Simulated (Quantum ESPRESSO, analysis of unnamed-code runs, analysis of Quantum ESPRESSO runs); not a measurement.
# Reproducing a measured local vibrational mode: Ga-H pair in Si (Quantum ESPRESSO)

Subject: Ga-H pair in Si. Wanted: its local vibrational mode, in one set-up (PBE, GBRV 1.5 PBE, cutoffs x 0.85, 64-site cell, PBE lattice, k: the zone centre alone). The model is a cell of 64 host atoms with Ga put on another atom's site and H put in between. The frequencies come from force constants among the defect atom and its neighbours, with the masses of the isotopes named. This set-up takes another basis size than the usual one.

**The experiment.** Si-H stretch, 1H: 2171 cm⁻¹, by IR absorption (quoted in “Local vibrational modes of impurities in silicon”, 2008, M.D. McCluskey, quoting earlier work (1987)).

Method: Quantum ESPRESSO plane-wave DFT, PBE, GBRV 1.5 PBE potentials; relaxation of all atoms of a defect supercell, in Quantum ESPRESSO 7.5.

## Step 1: The starting structure

The cell holds 65 atoms: 63 Si, 1 Ga and 1 H. Cell: a = 10.936 Å, b = 10.936 Å, c = 10.936 Å, α = 90.0°, β = 90.0°, γ = 90.0°. It derives from Si (space group Fd-3m). Nearest the centre at fractional (0.346, 0.346, 0.346): H65 at 0.56 Å, Ga8 at 1.01 Å, Si4 at 2.04 Å, Si49 at 2.60 Å, Si42 at 2.61 Å, Si27 at 2.62 Å, Si5 at 3.41 Å, Si6 at 3.43 Å.

The host's primitive cell comes from a first run (Quantum ESPRESSO plane-wave DFT, PBE, GBRV 1.5 PBE potentials; relaxation of cell and atoms of a defect-free cell): vectors of 3.866, 3.866 and 3.866 Å. That is 20.44 Å³ an atom, 2.1 % over the diffraction cell's volume. The supercell is built on it.

## Step 2: Relaxation, charge 0

Every later number rests on the structure around the defect, so the atoms are relaxed at the host's lattice first.

pw.in reads:

```
&CONTROL
  calculation = 'relax'
  prefix = 'pwscf'
  outdir = './tmp'
  pseudo_dir = './pseudo'
  tprnfor = .true.
  disk_io = 'low'
  nstep = 70
  forc_conv_thr = 0.00039
  etot_conv_thr = 0.0001
/
&SYSTEM
  ibrav = 0
  nat = 65
  ntyp = 3
  ecutwfc = 38
  ecutrho = 306
  nbnd = 140
  occupations = 'smearing'
  smearing = 'fd'
  degauss = 0.00073499
  nosym = .true.
/
&ELECTRONS
  conv_thr = 6d-08
  electron_maxstep = 100
  mixing_beta = 0.5
/
&IONS
  ion_dynamics = 'bfgs'
/
ATOMIC_SPECIES
Si    28.0850 si_pbe_v1.uspp.F.UPF
Ga    69.7230 ga_pbe_v1.4.uspp.F.UPF
H      1.0080 h_pbe_v1.4.uspp.F.UPF
CELL_PARAMETERS angstrom
  10.9358988012    0.0000000000    0.0000000000
   0.0000000000   10.9358988012    0.0000000000
   0.0000000000    0.0000000000   10.9358988012
ATOMIC_POSITIONS crystal
Si    -0.0005030687    0.0015944827    0.2507410799
Si     0.0003371678    0.2490995666   -0.0015556960
Si     0.2494105619    0.0013194607   -0.0011208206
Si     0.2380683306    0.2380597091    0.2372220320
Si     0.1261446440    0.1255368742    0.3736785581
Si     0.1261064815    0.3744554444    0.1236495147
Si     0.3734665709    0.1241842364    0.1244274813
Ga     0.3973603012    0.3990888681    0.3998900034
Si     0.0015322897   -0.0003663985    0.7509287051
Si    -0.0008730966    0.2511047309    0.4988329847
Si     0.2517064864   -0.0004004725    0.5005217074
Si     0.2484154298    0.2505305170    0.7492568031
Si     0.1251643969    0.1233572251    0.8742132872
Si     0.1236286521    0.3758127554    0.6258963739
Si     0.3767240580    0.1251914419    0.6255793331
Si     0.3752077564    0.3736835478    0.8737476249
Si     0.0016371498    0.4999778494    0.2491851978
Si    -0.0008623076    0.7486693110    0.0009112327
Si     0.2502443211    0.5013608198    0.0011971338
Si     0.2485398893    0.7489254575    0.2502410145
Si     0.1239650994    0.6237650839    0.3758652259
Si     0.1267407923    0.8755343762    0.1248304798
Si     0.3754538014    0.6267665797    0.1251338404
Si     0.3736881688    0.8761859508    0.3754661247
Si     0.0002204692    0.5018027155    0.7497849124
Si     0.0017636234    0.7504813183    0.5000511663
Si     0.2508405363    0.5004444734    0.5015622403
Si     0.2513945805    0.7510695961    0.7505057292
Si     0.1238825753    0.6252137936    0.8735681107
Si     0.1243147492    0.8766733355    0.6247260798
Si     0.3767595462    0.6250414448    0.6254969229
Si     0.3761224116    0.8739454042    0.8740137583
Si     0.4986022570   -0.0009127812    0.2492531414
Si     0.4990328330    0.2508096894    0.0013242522
Si     0.7485916827    0.0010546835    0.0004989368
Si     0.7492606349    0.2510383101    0.2486885489
Si     0.6234766329    0.1251807541    0.3740043427
Si     0.6256208961    0.3754549976    0.1266589509
Si     0.8768239861    0.1251157980    0.1250657129
Si     0.8736985500    0.3738578344    0.3755885051
Si     0.5005581195    0.0011445639    0.7513126800
Si     0.4993493197    0.2482988911    0.4998341797
Si     0.7508598257   -0.0016129787    0.4999395651
Si     0.7507145432    0.2515429502    0.7506733391
Si     0.6232109850    0.1251552114    0.8753463922
Si     0.6248704654    0.3740326496    0.6234533563
Si     0.8758280952    0.1261277552    0.6238222567
Si     0.8755000534    0.3760523481    0.8735903324
Si     0.5011723108    0.4986197882    0.2502556472
Si     0.4983441908    0.7494668553   -0.0005645399
Si     0.7497010647    0.4997209264   -0.0017825286
Si     0.7487010647    0.7504220902    0.2487837518
Si     0.6246440431    0.6267740945    0.3747344139
Si     0.6268057597    0.8749215518    0.1252788019
Si     0.8745707859    0.6232222679    0.1250098191
Si     0.8753449163    0.8732726129    0.3754917511
Si     0.5016416405    0.5006492876    0.7495224072
Si     0.4992789686    0.7493571998    0.5015529244
Si     0.7489575390    0.4988632105    0.4990173315
Si     0.7491469435    0.7483897757    0.7501553220
Si     0.6251090935    0.6259395088    0.8734347286
Si     0.6249625069    0.8767148929    0.6256343415
Si     0.8759380168    0.6239176119    0.6261371954
Si     0.8757548215    0.8736356999    0.8740441850
H      0.3172015945    0.3149468455    0.3157124920
K_POINTS gamma
```

Launch:

```bash
$ OMP_NUM_THREADS=1 mpirun -n 4 pw.x -in pw.in > pw.out
```

Output:

```text
This program is part of the open-source Quantum ESPRESSO suite
     for quantum simulation of materials; please cite
         "P. Giannozzi et al., J. Phys.:Condens. Matter 21 395502 (2009);
         "P. Giannozzi et al., J. Phys.:Condens. Matter 29 465901 (2017);
         "P. Giannozzi et al., J. Chem. Phys. 152 154105 (2020);
          URL
     in publications or presentations arising from this work. More details at

     gamma-point specific algorithms are used

     Subspace diagonalization in iterative solution of the eigenvalue problem:
     a serial algorithm will be used

     --------------------
     sticks:   dense  smooth     PW     G-vecs:    dense   smooth      PW
     Min        2600    1293    325               199568    69861    8757
     Max        2602    1296    328               199578    69864    8760
     Sum       10405    5177   1305               798295   279449   35033

     Using Slab Decomposition

     bravais-lattice index     =            0
     lattice parameter (alat)  =      20.6659  a.u.
     unit-cell volume          =    8825.9213 (a.u.)^3
     number of atoms/cell      =           65
     number of atomic types    =            3
     number of electrons       =       272.00
     number of Kohn-Sham states=          140
     kinetic-energy cutoff     =      38.0000  Ry
     charge density cutoff     =     306.0000  Ry
     scf convergence threshold =      6.0E-08
     mixing beta               =       0.5000
     number of iterations used =            8  plain     mixing
     energy convergence thresh.=      1.0E-04
     force convergence thresh. =      3.9E-04
     Exchange-correlation=  SLA  PW   PBX  PBC
                           (   1   4   3   4   0   0   0)
     nstep                     =           70

     celldm(1)=  20.665854  celldm(2)=   0.000000  celldm(3)=   0.000000
     celldm(4)=   0.000000  celldm(5)=   0.000000  celldm(6)=   0.000000

     crystal axes: (cart. coord. in units of alat)
               a(1) = (   1.000000   0.000000   0.000000 )
               a(2) = (   0.000000   1.000000   0.000000 )
               a(3) = (   0.000000   0.000000   1.000000 )

     reciprocal axes: (cart. coord. in units 2 pi/alat)
               b(1) = (  1.000000  0.000000  0.000000 )
               b(2) = (  0.000000  1.000000  0.000000 )
               b(3) = (  0.000000  0.000000  1.000000 )

     PseudoPot. # 1 for Si read from file:
     si_pbe_v1.uspp.F.UPF
     Pseudo is Ultrasoft + core correction, Zval =  4.0
     Generated by new atomic code, or converted to UPF format
     Using radial grid of  899 points,  6 beta functions with:
                l(1) =   0
                l(2) =   0
                l(3) =   1
                l(4) =   1
                l(5) =   2
                l(6) =   2
     Q(r) pseudized with  8 coefficients,  rinner =    0.900   0.900   0.900
                                                       0.900   0.900

     PseudoPot. # 2 for Ga read from file:
     ga_pbe_v1.4.uspp.F.UPF
     Pseudo is Ultrasoft + core correction, Zval = 19.0
     Generated by new atomic code, or converted to UPF format
     Using radial grid of  871 points,  6 beta functions with:
                l(1) =   0
                l(2) =   0
                l(3) =   1
                l(4) =   1
                l(5) =   2
                l(6) =   2
     Q(r) pseudized with  8 coefficients,  rinner =    1.250   1.250   1.250
                                                       1.250   1.250

     PseudoPot. # 3 for H  read from file:
     h_pbe_v1.4.uspp.F.UPF
     Pseudo is Ultrasoft, Zval =  1.0
     Generated by new atomic code, or converted to UPF format
     Using radial grid of  615 points,  2 beta functions with:
                l(1) =   0
                l(2) =   0
     Q(r) pseudized with  8 coefficients,  rinner =    0.700

     atomic species   valence    mass     pseudopotential
     Si                4.00    28.08500     Si( 1.00)
     Ga               19.00    69.72300     Ga( 1.00)
     H                 1.00     1.00800     H ( 1.00)

     No symmetry found

   Cartesian axes

     site n.     atom                  positions (alat units)
         1        Si     tau(   1) = (  -0.0005031   0.0015945   0.2507411  )
         2        Si     tau(   2) = (   0.0003372   0.2490996  -0.0015557  )
         3        Si     tau(   3) = (   0.2494106   0.0013195  -0.0011208  )
         4        Si     tau(   4) = (   0.2380683   0.2380597   0.2372220  )
         5        Si     tau(   5) = (   0.1261446   0.1255369   0.3736786  )
         6        Si     tau(   6) = (   0.1261065   0.3744554   0.1236495  )
         7        Si     tau(   7) = (   0.3734666   0.1241842   0.1244275  )
         8        Ga     tau(   8) = (   0.3973603   0.3990889   0.3998900  )
         9        Si     tau(   9) = (   0.0015323  -0.0003664   0.7509287  )
        10        Si     tau(  10) = (  -0.0008731   0.2511047   0.4988330  )
        11        Si     tau(  11) = (   0.2517065  -0.0004005   0.5005217  )
        12        Si     tau(  12) = (   0.2484154   0.2505305   0.7492568  )
        13        Si     tau(  13) = (   0.1251644   0.1233572   0.8742133  )
        14        Si     tau(  14) = (   0.1236287   0.3758128   0.6258964  )
        15        Si     tau(  15) = (   0.3767241   0.1251914   0.6255793  )
        16        Si     tau(  16) = (   0.3752078   0.3736835   0.8737476  )
        17        Si     tau(  17) = (   0.0016371   0.4999778   0.2491852  )
[...]
57        Si     tau(  57) = (   0.5016416   0.5006493   0.7495224  )
        58        Si     tau(  58) = (   0.4992790   0.7493572   0.5015529  )
        59        Si     tau(  59) = (   0.7489575   0.4988632   0.4990173  )
        60        Si     tau(  60) = (   0.7491469   0.7483898   0.7501553  )
        61        Si     tau(  61) = (   0.6251091   0.6259395   0.8734347  )
        62        Si     tau(  62) = (   0.6249625   0.8767149   0.6256343  )
        63        Si     tau(  63) = (   0.8759380   0.6239176   0.6261372  )
        64        Si     tau(  64) = (   0.8757548   0.8736357   0.8740442  )
        65        H      tau(  65) = (   0.3172016   0.3149468   0.3157125  )

     number of k points=     1  Fermi-Dirac smearing, width (Ry)=  0.0007
                       cart. coord. in units 2pi/alat
        k(    1) = (   0.0000000   0.0000000   0.0000000), wk =   2.0000000

     Dense  grid:   399148 G-vectors     FFT dimensions: ( 120, 120, 120)

     Smooth grid:   139725 G-vectors     FFT dimensions: (  81,  81,  81)

[...]
Forces acting on atoms (cartesian axes, Ry/au):

     atom    1 type  1   force =    -0.00005144   -0.00023170   -0.00010823
     atom    2 type  1   force =     0.00007060   -0.00004701    0.00002684
     atom    3 type  1   force =    -0.00007327   -0.00007810   -0.00007599
     atom    4 type  1   force =     0.00010433    0.00004336    0.00002186
     atom    5 type  1   force =    -0.00009972   -0.00023111    0.00011587
     atom    6 type  1   force =    -0.00028701   -0.00001777   -0.00017554
     atom    7 type  1   force =     0.00003736   -0.00014400   -0.00024806
     atom    8 type  2   force =     0.00009921    0.00006259   -0.00000640
     atom    9 type  1   force =     0.00003895    0.00028176   -0.00017182
     atom   10 type  1   force =    -0.00004227    0.00001758   -0.00010283
     atom   11 type  1   force =    -0.00002036   -0.00003965   -0.00001863
     atom   12 type  1   force =    -0.00008836   -0.00019359    0.00022525
     atom   13 type  1   force =    -0.00010578   -0.00004904    0.00010402
     atom   14 type  1   force =    -0.00006398    0.00001954   -0.00009975
     atom   15 type  1   force =    -0.00001307   -0.00005877    0.00003384
     atom   16 type  1   force =     0.00007880    0.00019155   -0.00007548
[...]
Total force =     0.001952     Total SCF correction =     0.000029
     Energy error            =      9.1E-06 Ry
     Gradient error          =      4.2E-04 Ry/Bohr

     number of scf cycles    =  17
     number of bfgs steps    =  16

     energy             old  =   -1020.5418274639 Ry
     energy             new  =   -1020.5418365197 Ry

     CASE: energy            _new < energy            _old

     new trust radius        =       0.0015354923 bohr
     new conv_thr            =       0.0000000006 Ry

ATOMIC_POSITIONS (crystal)
Si              -0.0021920722       -0.0020516365        0.2493334422
Si              -0.0021638447        0.2493152731       -0.0023776359
Si               0.2492628473       -0.0024610598       -0.0025595994
Si               0.2316710377        0.2314757117        0.2313142641
Si               0.1202526857        0.1204101540        0.3763768110
Si               0.1203006432        0.3764076457        0.1200586130
Si               0.3762697136        0.1199250492        0.1198139958
Ga               0.4028512382        0.4029096317        0.4029678647
Si              -0.0001423792       -0.0001555919        0.7492366908
Si              -0.0004618688        0.2508813828        0.5000766996
Si               0.2507949891       -0.0003343909        0.4999957860
Si               0.2501507032        0.2501926283        0.7495240850
Si               0.1248786536        0.1248291509        0.8738922573
Si               0.1239096642        0.3756022494        0.6262201054
Si               0.3755550024        0.1240808003        0.6260827067
Si               0.3750695807        0.3751322164        0.8743216319
[...]
NEW-OLD atomic charge density approx. for the potential

     Self-consistent Calculation

     iteration #  1     ecut=    38.00 Ry     beta= 0.50
     Davidson diagonalization with overlap
     ethr =  1.00E-06,  avg # of iterations =  2.0

     Threshold (ethr) on eigenvalues was too large:
     Diagonalizing with lowered threshold

     Davidson diagonalization with overlap
     ethr =  4.47E-10,  avg # of iterations =  9.0

     total energy              =   -1020.54184192 Ry
     estimated scf accuracy    <       0.00000206 Ry

     iteration #  2     ecut=    38.00 Ry     beta= 0.50
     Davidson diagonalization with overlap
     ethr =  7.58E-10,  avg # of iterations =  2.0

     total energy              =   -1020.54184208 Ry
     estimated scf accuracy    <       0.00000058 Ry

     iteration #  3     ecut=    38.00 Ry     beta= 0.50
     Davidson diagonalization with overlap
     ethr =  2.14E-10,  avg # of iterations =  2.0

     total energy              =   -1020.54184217 Ry
     estimated scf accuracy    <       0.00000028 Ry

     iteration #  4     ecut=    38.00 Ry     beta= 0.50
     Davidson diagonalization with overlap
     ethr =  1.03E-10,  avg # of iterations =  2.0

     total energy              =   -1020.54184220 Ry
     estimated scf accuracy    <       0.00000005 Ry

     iteration #  5     ecut=    38.00 Ry     beta= 0.50
     Davidson diagonalization with overlap
     ethr =  1.96E-11,  avg # of iterations =  2.0

     total energy              =   -1020.54184221 Ry
     estimated scf accuracy    <          5.1E-09 Ry

     iteration #  6     ecut=    38.00 Ry     beta= 0.50
     Davidson diagonalization with overlap
     ethr =  1.87E-12,  avg # of iterations =  4.0

     End of self-consistent calculation

          k = 0.0000 0.0000 0.0000 ( 17517 PWs)   bands (ev):

[...]
2.2825   2.3266   2.3270   2.3404   2.3409   2.3439   2.3568   2.3569
     2.3739   2.3744   2.3816   2.3831   2.4035   2.4051   2.4053   2.4998
     2.5390   2.5393   2.5558   2.5562   2.6741   2.7221   2.7225   3.1970
     3.2683   3.2683   3.2848   3.3417   3.3418   4.0904   4.1583   4.1584
     4.2101   4.2140   4.2147   4.2149   4.2153   4.2317   4.2318   4.3365
     4.3367   4.6504   4.7110   4.7112   4.7377   4.7578   4.7640   4.7641
     4.7751   4.7951   4.7952   4.8173   4.8175   4.8502   4.8651   4.8651
     4.9011   4.9014   4.9150   5.2579   5.2583   6.0481   6.1339   6.1340
     6.7210   6.7371   6.8440   6.8442

     the Fermi energy is     6.3875 ev

!    total energy              =   -1020.54184221 Ry
     estimated scf accuracy    <          5.9E-10 Ry
     smearing contrib. (-TS)   =      -0.00000000 Ry
     internal energy E=F+TS    =   -1020.54184221 Ry

     The total energy is F=E-TS. E is the sum of the following terms:
     one-electron contribution =    -380.91724019 Ry
     hartree contribution      =     310.73110667 Ry
     xc contribution           =    -320.72303507 Ry
     ewald contribution        =    -629.63267362 Ry

     convergence has been achieved in   6 iterations

     Forces acting on atoms (cartesian axes, Ry/au):

[...]
atom   58 type  1   force =     0.00019632    0.00024759    0.00003428
     atom   59 type  1   force =     0.00016122    0.00011277    0.00014286
     atom   60 type  1   force =    -0.00007946   -0.00014060   -0.00016143
     atom   61 type  1   force =     0.00009299    0.00007175    0.00013384
     atom   62 type  1   force =     0.00004897    0.00001658   -0.00001818
     atom   63 type  1   force =     0.00006801    0.00010188   -0.00001282
     atom   64 type  1   force =     0.00009836    0.00020061    0.00005293
     atom   65 type  3   force =     0.00021940    0.00013886    0.00004924

     Total force =     0.001481     Total SCF correction =     0.000078
     Energy error            =      5.7E-06 Ry
     Gradient error          =      2.9E-04 Ry/Bohr

     bfgs converged in  18 scf cycles and  17 bfgs steps
     (criteria: energy <  1.0E-04 Ry, force <  3.9E-04 Ry/Bohr)

     End of BFGS Geometry Optimization

     Final energy             =   -1020.5418422119 Ry

     File ./tmp/pwscf.bfgs deleted, as requested
Begin final coordinates

ATOMIC_POSITIONS (crystal)
[...]
Si               0.5001375893        0.7498920758        0.5001742948
Si               0.7498380447        0.5003003663        0.5000652373
Si               0.7500259389        0.7500789458        0.7499496428
Si               0.6249639766        0.6248942388        0.8748054005
Si               0.6249273144        0.8751095852        0.6249716640
Si               0.8750419082        0.6250336874        0.6249063922
Si               0.8750191398        0.8750598792        0.8749076957
H                0.3124316821        0.3099428043        0.3096396711
End final coordinates

=------------------------------------------------------------------------------=
   JOB DONE.
=------------------------------------------------------------------------------=
```

It took 11 min on 4 MPI ranks of Arm Neoverse V2, shared host; peak memory 2.9 GiB; 46 min of CPU time.

[end of part 1 of 2]

[Logs are printed without paths, hosts, clocks, repeated set-up lines and the standing remarks that a program may print on its own settings, such as how far it seeks lower states.]

[Hosts, paths, dates, database ids (printed as entryN), source tags and the programs' standing remarks are cut or masked in the printed files.]

[For some hosts the program warned that the k-mesh of the response run may be too coarse for force constants and the static dielectric constant; such warnings are not shown here.]
